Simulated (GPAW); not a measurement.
C:

```
CELL_PARAMETERS angstrom
4.25517 0.00000 0.00000
0.00000 4.25517 0.00000
0.00000 0.00000 1.28229
ATOMIC_POSITIONS crystal
C 0.50000 0.50000 0.50000
```

The cell was built by a generator and needn't be a form met in nature.

| Property | Result |
| --- | --- |
| Program | GPAW 26.7.0 |
| Task | relaxation of cell and atoms |
| Functional | PBE |
| Dispersion | D3M(BJ) |
| Potentials or basis | GPAW PAW data sets (gpaw-data 1.2.1) |
| Cutoff | 800 eV |
| Basis | pw |
| k mesh | 6 × 6 × 20 |
| Occupations | fermi-dirac, width 0.05 eV |
| Spin | no spin polarisation |

At the start: pressure -0.4 GPa; volume 23.22 Å³/atom.

**Question.** How do energy, volume and symmetry change on relaxing?

**Answer.** Over 10 steps the energy falls by 81.8 meV/atom and the volume is 13.22 Å³/atom (-43.1 %); space group P4/mmm (No. 123, to 0.05 Å).

Step by step:
```tsv
step	energy change (eV)	largest force (eV/Å)	pressure (GPa)	volume (Å³)
1	0.0000	0.0000	-0.41	23.22
2	-0.0008	0.0000	-1.02	23.16
3	-0.0034	0.0000	-1.66	22.74
4	-0.0311	0.0000	-9.23	17.06
5	0.0214	0.0000	-15.01	11.86
6	-0.0569	0.0000	-7.72	15.56
7	-0.0704	0.0000	-5.67	14.83
8	-0.0788	0.0000	1.42	12.66
9	-0.0820	0.0000	-0.33	13.34
10	-0.0818	0.0000	-0.02	13.22
```

Final structure:
```yaml
crystal:
  lattice:
    - [3.21182, 0.00000, 0.00000]
    - [0.00000, 3.21182, 0.00000]
    - [0.00000, 0.00000, 1.28144]
  atoms:
    - { symbol: C, position: [0.50000, 0.50000, 0.50000] }
```

Caveat: the real-space grid changes only in steps as the cell moves; the volume moved by over 15 % at a fixed basis, so the end points are rough; pairwise dispersion overbinds metals, which lowers pressure and volume.

The GPAW run behind this took 2.7 min of wall time on one thread of Intel Xeon Platinum 8488C (Sapphire Rapids). The host was shared with other jobs.
